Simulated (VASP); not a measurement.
# Y (an interface model) in VASP: notebook

Runs on Y (an interface model). Level: PBE. Tasks: relaxation of the atoms, single point.

Program: VASP 6.6.1. These are calculated values, not measurements. Logs are shortened: lines on timing, memory, paths and dates and some standing lists are left out, and cuts for length are marked.

### 1 The crystal as given

The cell holds a interface, 8 atoms: a = 3.645 Å, b = 3.645 Å, c = 22.759 Å, α = 90.00°, β = 90.00°, γ = 120.00°.

The cell was built by a generator and needn't be a form met in nature.

### 2 Relaxation of the atoms, PBE

Contents of INCAR:

```
PREC = Accurate ; ENCUT = 520
EDIFF = 1E-6 ; ISMEAR = 1
SIGMA = 0.1 ; LREAL = False
LASPH = True ; NELM = 120
ALGO = Normal ; ISIF = 2
LWAVE = False ; LCHARG = False
GGA = PE ; IBRION = 2
NSW = 90 ; EDIFFG = -0.01
KPAR = 2
```

Contents of KPOINTS:

```
Automatic mesh
0
Gamma
  15 15 4
```

Contents of POSCAR:

```
Y
1.0
    3.6446646000      0.0000000000      0.0000000000
   -1.8223323000      3.1563721800      0.0000000000
    0.0000000000      0.0000000000     22.7589056200
Y
8
Direct
    0.0000000000      0.0000000000      0.0000000000
    0.3333330000      0.6666670000      0.1250000000
    0.0000000000      0.0000000000      0.2500000000
    0.3333330000      0.6666670000      0.3750000000
    0.6666670000      0.3333330000      0.5000000000
    0.3333330000      0.6666670000      0.6250000000
    0.6666670000      0.3333330000      0.7500000000
    0.3333330000      0.6666670000      0.8750000000
```

Potentials or basis: VASP PAW PBE potentials, release 64 (Y_sv).

Launch:

```console
> cat potpaw_PBE.64/Y_sv/POTCAR > POTCAR
> mpirun -np 2 vasp_std > vasp.out
```

OUTCAR:

```text
PREC = Accurate
   ENCUT = 520
   EDIFF = 1E-6
   ISMEAR = 1
   LREAL = False
   LASPH = True
   NELM = 120
   ISIF = 2
   GGA = PE
   IBRION = 2
   NSW = 90
   EDIFFG = -0.01

 ion  position               nearest neighbor table
   1  0.000  0.000  0.000-   2 3.54   8 3.54   2 3.54   8 3.54   2 3.54   8 3.54
   2  0.333  0.667  0.125-   1 3.54   3 3.54   1 3.54   3 3.54   1 3.54   3 3.54
   3  0.000  0.000  0.250-   2 3.54   4 3.54   2 3.54   4 3.54   2 3.54   4 3.54
   4  0.333  0.667  0.375-   3 3.54   5 3.54   5 3.54   3 3.54   3 3.54   5 3.54
   5  0.667  0.333  0.500-   4 3.54   6 3.54   4 3.54   6 3.54   4 3.54   6 3.54
   6  0.333  0.667  0.625-   5 3.54   7 3.54   5 3.54   7 3.54   5 3.54   7 3.54
   7  0.667  0.333  0.750-   6 3.54   8 3.54   6 3.54   8 3.54   6 3.54   8 3.54
   8  0.333  0.667  0.875-   1 3.54   7 3.54   7 3.54   1 3.54   1 3.54   7 3.54

  LATTYP: Found a hexagonal cell.
 ALAT       =     3.6446646000
 C/A-ratio  =     6.2444444463

  Lattice vectors:

 A1 = (   3.6446646000,   0.0000000000,   0.0000000000)
 A2 = (  -1.8223323000,   3.1563721800,   0.0000000000)
 A3 = (   0.0000000000,   0.0000000000,  22.7589056200)

Analysis of symmetry for initial positions (statically):
=====================================================================
 Subroutine PRICEL returns:
 Original cell was already a primitive cell.

 Routine SETGRP: Setting up the symmetry group for a
 hexagonal supercell.

 Subroutine GETGRP returns: Found 24 space group operations
 (whereof  6 operations were pure point group operations)
 out of a pool of 24 trial point group operations.

The static configuration has the point symmetry C_3v.
 The point group associated with its full space group is D_6h.

Analysis of symmetry for dynamics (positions and initial velocities):
=====================================================================
 Subroutine PRICEL returns:
 Original cell was already a primitive cell.

 Routine SETGRP: Setting up the symmetry group for a
 hexagonal supercell.

 Subroutine GETGRP returns: Found 24 space group operations
 (whereof  6 operations were pure point group operations)
 out of a pool of 24 trial point group operations.

The dynamic configuration has the point symmetry C_3v.
 The point group associated with its full space group is D_6h.

 Subroutine INISYM returns: Found 24 space group operations
 (whereof  6 operations are pure point group operations),
 and found     1 'primitive' translations

----------------------------------------------------------------------------------------

                                     Primitive cell

  volume of cell :     261.8166

  direct lattice vectors                    reciprocal lattice vectors
     3.644664600  0.000000000  0.000000000     0.274373669  0.158409709  0.000000000
    -1.822332300  3.156372180  0.000000000     0.000000000  0.316819419  0.000000000
     0.000000000  0.000000000 22.758905620     0.000000000  0.000000000  0.043938844

  length of vectors
     3.644664600  3.644664642 22.758905620     0.316819423  0.316819419  0.043938844

  position of ions in fractional coordinates (direct lattice)
     0.000000000  0.000000000  0.000000000
     0.333333000  0.666667000  0.125000000
     0.000000000  0.000000000  0.250000000
     0.333333000  0.666667000  0.375000000
     0.666667000  0.333333000  0.500000000
     0.333333000  0.666667000  0.625000000
     0.666667000  0.333333000  0.750000000
     0.333333000  0.666667000  0.875000000

  ion indices of the primitive-cell ions
   primitive index   ion index
                 1           1
                 2           2
                 3           3
                 4           4
                 5           5
                 6           6
                 7           7
                 8           8

----------------------------------------------------------------------------------------

 KPOINTS: Automatic mesh

Automatic generation of k-mesh.
 Grid dimensions read from file:
 generate k-points for:   15   15    4

 Generating k-lattice:

  Cartesian coordinates                     Fractional coordinates (reciprocal lattice)
     0.018291578  0.010560647  0.000000000     0.066666667 -0.000000000  0.000000000
     0.000000000  0.021121295  0.000000000     0.000000000  0.066666667  0.000000000
     0.000000000  0.000000000  0.010984711     0.000000000  0.000000000  0.250000000

  Length of vectors
     0.021121295  0.021121295  0.010984711

  Shift w.r.t. Gamma in fractional coordinates (k-lattice)
     0.000000000  0.000000000  0.000000000

 Subroutine IBZKPT returns following result:
 ===========================================

 Found     81 irreducible k-points:

 Following reciprocal coordinates:
            Coordinates               Weight
  0.000000  0.000000  0.000000      1.000000
  0.066667  0.000000  0.000000      6.000000
  0.133333  0.000000  0.000000      6.000000
  0.200000 -0.000000  0.000000      6.000000
  0.266667  0.000000  0.000000      6.000000
  0.333333  0.000000  0.000000      6.000000
[... 16 lines left out ...]
  0.333333  0.200000  0.000000     12.000000
  0.400000  0.200000  0.000000      6.000000
 [... further k-points ...]
   k-points           NKPTS =     81   k-points in BZ     NKDIM =     81   number of bands    NBANDS=     52
   number of dos      NEDOS =    301   number of ions     NIONS =      8
   total plane-waves  NPLWV = 141120
   dimension x,y,z NGX =    28 NGY =   28 NGZ =  180
   dimension x,y,z NGXF=    56 NGYF=   56 NGZF=  360
   ions per type =               8
   NGX,Y,Z   is equivalent  to a cutoff of  12.77, 12.77, 13.15 a.u.
   NGXF,Y,Z  is equivalent  to a cutoff of  25.54, 25.54, 26.30 a.u.
 SYSTEM =  unknown system
   PREC   = accura    normal or accurate (medium, high low for compatibility)
   ISTART =      0    job   : 0-new  1-cont  2-samecut
   ICHARG =      2    charge: 1-file 2-atom 10-const
   ISPIN  =      1    spin polarized calculation?
   LNONCOLLINEAR =      F non collinear calculations
   LSORBIT =      F    spin-orbit coupling
   LASPH  =      T    aspherical Exc in radial PAW
   ENCUT  =  520.0 eV  38.22 Ry    6.18 a.u.   6.78  6.78 42.32*2*pi/ulx,y,z
   NELM   =    120;   NELMIN=  2; NELMDL= -5     # of ELM steps
   EDIFF  = 0.1E-05   stopping-criterion for ELM
   LREAL  =      F    real-space projection
   EDIFFG = -.1E-01   stopping-criterion for IOM
   NSW    =     90    number of steps for IOM
   IBRION =      2    ionic relax: 0-MD 1-quasi-New 2-CG
   NFREE  =      1    steps in history (QN), initial steepest desc. (CG)
   ISIF   =      2    stress and relaxation
   ISYM   =      2    0-nonsym 1-usesym 2-fastsym
   POTIM  = 0.5000    time-step for ionic-motion
   TEBEG  =    0.0;   TEEND  =   0.0 temperature during run
   PSTRESS=    0.0 pullay stress
   NELECT =      88.0000    total number of electrons
   NUPDOWN=      -1.0000    fix difference up-down
   EMIN   =  10.00;   EMAX   =-10.00  energy-range for DOS
   EFERMI =   0.00;   METHOD = LEGACY
   ISMEAR =     1;   SIGMA  =   0.10  broadening in eV -4-tet -1-fermi 0-gaus
   EFERMI_NEDOS =   21; number of points for ismear=-14 and -15
   IALGO  =     38    algorithm
   IMIX   =      4    mixing-type and parameters
     AMIX     =   0.40;   BMIX     =  1.00
     AMIX_MAG =   1.60;   BMIX_MAG =  1.00
  volume/ion in A,a.u.               =      32.73       220.85
  Fermi-wavevector in a.u.,A,eV,Ry     =   1.138247  2.150976 17.627806  1.295607
  Thomas-Fermi vector in A             =   2.274952
   LORBIT       =      0    0 simple, 1 ext, 2 COOP (PROOUT), +10 PAW based schemes
   GGA     = PE    functional components
   LHFCALC =     F    Hartree Fock is set to
   AEXX    =    0.0000 exact exchange contribution
   IVDW    =     0    specifies the selected vdW correction
   LEPSILON=     F    determine dielectric tensor
   LRPA    =     F    only Hartree local field effects (RPA)
 conjugate gradient relaxation of ions
 non-spin polarized calculation
 Methfessel and Paxton  Order N= 1 SIGMA  =   0.10
  energy-cutoff  :      520.00
  volume of cell :      261.82
 maximum number of plane-waves:      7092
 NGX is ok and might be reduce to    28
   NGX = 13   NGY = 13   NGZ = 85

--------------------------------------- Ionic step        1  -------------------------------------------

 number of electron      88.0000006 magnetization

 Free energy of the ion-electron system (eV)
  ---------------------------------------------------
  ext. energy  EPLUGINS =         0.00000000
  ---------------------------------------------------
  free energy    TOTEN  =       -51.42706651 eV

  energy without entropy =      -51.42680492  energy(sigma->0) =      -51.42697931

------------------------ aborting loop because EDIFF is reached ----------------------------------------

  FORCE on cell =-STRESS in cart. coord.  units (eV):
  Direction    XX          YY          ZZ          XY          YZ          ZX
  --------------------------------------------------------------------------------------
  -------------------------------------------------------------------------------------
  Total       -0.8042251     -0.8042251      0.3411060      0.0000000      0.0000000      0.0000000
  in kB       -4.9214271     -4.9214273      2.0873861      0.0000000      0.0000000      0.0000000
  external PRESSURE =      -2.5851561 kB  Pullay stress =       0.0000000 kB
[... 111 lines left out ...]
  energy  without entropy=      -51.4275109104  energy(sigma->0) =      -51.42781297

--------------------------------------- Ionic step        4  -------------------------------------------

 number of electron      88.0000004 magnetization

 Free energy of the ion-electron system (eV)
  ---------------------------------------------------
  ext. energy  EPLUGINS =         0.00000000
  ---------------------------------------------------
  free energy    TOTEN  =       -51.42801505 eV

  energy without entropy =      -51.42748959  energy(sigma->0) =      -51.42783990

 E-fermi :   3.0359     XC(G=0):  -9.4393

 val. band max:        3.0349599302   @ k =   0.2667   0.2667   0.5000
 cond. band min:       3.0390299942   @ k =   0.1333   0.1333   0.0000
 fundamental gap:      0.0040700640
 Fermi energy:         3.0359002408

 k-point     1 :       0.0000    0.0000    0.0000
  band No.  band energies     occupation
      1     -39.6604      2.00000
      2     -39.6571      2.00000
      3     -39.6332      2.00000
      4     -39.6174      2.00000
      5     -39.6153      2.00000
      6     -39.6003      2.00000
[... 1309 lines left out ...]
     51       3.9203     -0.00000
     52       3.9573     -0.00000

 [... further k-points ...]

------------------------ aborting loop because EDIFF is reached ----------------------------------------

  FORCE on cell =-STRESS in cart. coord.  units (eV):
  Direction    XX          YY          ZZ          XY          YZ          ZX
  --------------------------------------------------------------------------------------
  -------------------------------------------------------------------------------------
  Total       -0.7633302     -0.7633302      0.3648850      0.0000000     -0.0000000      0.0000000
  in kB       -4.6711723     -4.6711724      2.2329007      0.0000000     -0.0000000      0.0000000
  external PRESSURE =      -2.3698147 kB  Pullay stress =       0.0000000 kB
[... 23 lines left out ...]
  FREE ENERGIE OF THE ION-ELECTRON SYSTEM (eV)
  ---------------------------------------------------
  free  energy   TOTEN  =       -51.4280150496 eV

  energy  without entropy=      -51.4274895901  energy(sigma->0) =      -51.42783990

 reached required accuracy - stopping structural energy minimisation
```

Run time: 28 min. Hardware: 2 MPI ranks of Intel Xeon Platinum 8488C (Sapphire Rapids), shared host; peak memory 0.92 GiB.

Results:

- Free energy: -51.4280 eV
- Energy gained by relaxing: 0.1 meV/atom
- Ionic steps: 4
- Pressure after relaxing: -0.2 GPa
- Band gap on the k mesh: none (metal or under the smearing width)

Forces on the atoms (eV/Å):
```
Y    0.000  0.000 -0.002
Y    0.000  0.000  0.000
Y    0.000  0.000  0.002
Y    0.000  0.000  0.000
Y    0.000  0.000 -0.002
Y    0.000  0.000  0.000
Y    0.000  0.000  0.002
Y    0.000  0.000  0.000
```

Stress tensor (GPa, compression positive):
```
-0.47  0.00  0.00
 0.00 -0.47  0.00
 0.00  0.00  0.22
```

The path:
```csv
step,energy change (eV),largest force (eV/Å),pressure (GPa)
1,0.0000,0.0432,-0.26
2,-0.0003,0.0355,-0.24
3,-0.0009,0.0112,-0.24
4,-0.0009,0.0020,-0.24
```

Final structure:
```cif
data_structure
_symmetry_space_group_name_H-M 'P 1'
_symmetry_Int_Tables_number 1
_cell_length_a 3.6447
_cell_length_b 3.6447
_cell_length_c 22.7589
_cell_angle_alpha 90.000
_cell_angle_beta 90.000
_cell_angle_gamma 120.000
_cell_volume 261.82
loop_
_atom_site_label
_atom_site_type_symbol
_atom_site_fract_x
_atom_site_fract_y
_atom_site_fract_z
_atom_site_occupancy
Y1 Y 0.00000 0.00000 0.00049 1
Y2 Y 0.33333 0.66667 0.12500 1
Y3 Y 0.00000 0.00000 0.24951 1
Y4 Y 0.33333 0.66667 0.37500 1
Y5 Y 0.66667 0.33333 0.50049 1
Y6 Y 0.33333 0.66667 0.62500 1
Y7 Y 0.66667 0.33333 0.74951 1
Y8 Y 0.33333 0.66667 0.87500 1
```

### 3 Single point, PBE

Contents of INCAR:

```
PREC = Accurate ; ENCUT = 520
EDIFF = 1E-6 ; ISMEAR = 1
SIGMA = 0.1 ; LREAL = False
LASPH = True ; NELM = 80
ALGO = Normal ; ISIF = 2
LWAVE = False ; LCHARG = True
GGA = PE ; LVHAR = True
NBANDS = 54 ; KPAR = 2
```

KPOINTS is that of step 2.

Contents of POSCAR:

```
Y                                       
1.0
    3.6446646000      0.0000000000      0.0000000000
   -1.8223323000      3.1563721800      0.0000000000
    0.0000000000      0.0000000000     22.7589056200
  Y             
     8
Direct
     0.0000000000000000    0.0000000000000000    0.0004933323029496
     0.3333330000000032    0.6666669999999968    0.1250000000000000
     0.0000000000000000    0.0000000000000000    0.2495066676970503
     0.3333330000000032    0.6666669999999968    0.3750000000000000
     0.6666669999999968    0.3333330000000032    0.5004933323029496
     0.3333330000000032    0.6666669999999968    0.6250000000000000
     0.6666669999999968    0.3333330000000032    0.7495066676970504
     0.3333330000000032    0.6666669999999968    0.8750000000000000
```

Potentials or basis: VASP PAW PBE potentials, release 64 (Y_sv).

Launch:

```console
> cat potpaw_PBE.64/Y_sv/POTCAR > POTCAR
> mpirun -np 2 vasp_std > vasp.out
```

Wall time 9.5 min (2 MPI ranks of Intel Xeon Platinum 8488C (Sapphire Rapids), shared host); peak memory 0.9 GiB.

It converged, with:

```yaml
Free_energy: -51.4280 eV
Pressure: -0.2 GPa
Band_gap_on_the_k_mesh: none (metal or under the smearing width)
```

Stress tensor (GPa, compression positive):
```
-0.47  0.00  0.00
 0.00 -0.47  0.00
 0.00  0.00  0.22
```

Levels at points of the mesh, in eV from the Fermi level:
```tsv
k point	band 40	band 41	band 42	band 43	band 44	band 45	band 46	band 47	band 48	band 49
(0.00, 0.00, 0.00)	-1.87	0.63	0.71	0.88	0.96	0.96	1.54	1.54	1.57	1.57
(0.00, 0.00, 0.50)	-1.94	0.69	0.69	0.83	0.83	1.31	1.31	1.59	1.59	1.59
```
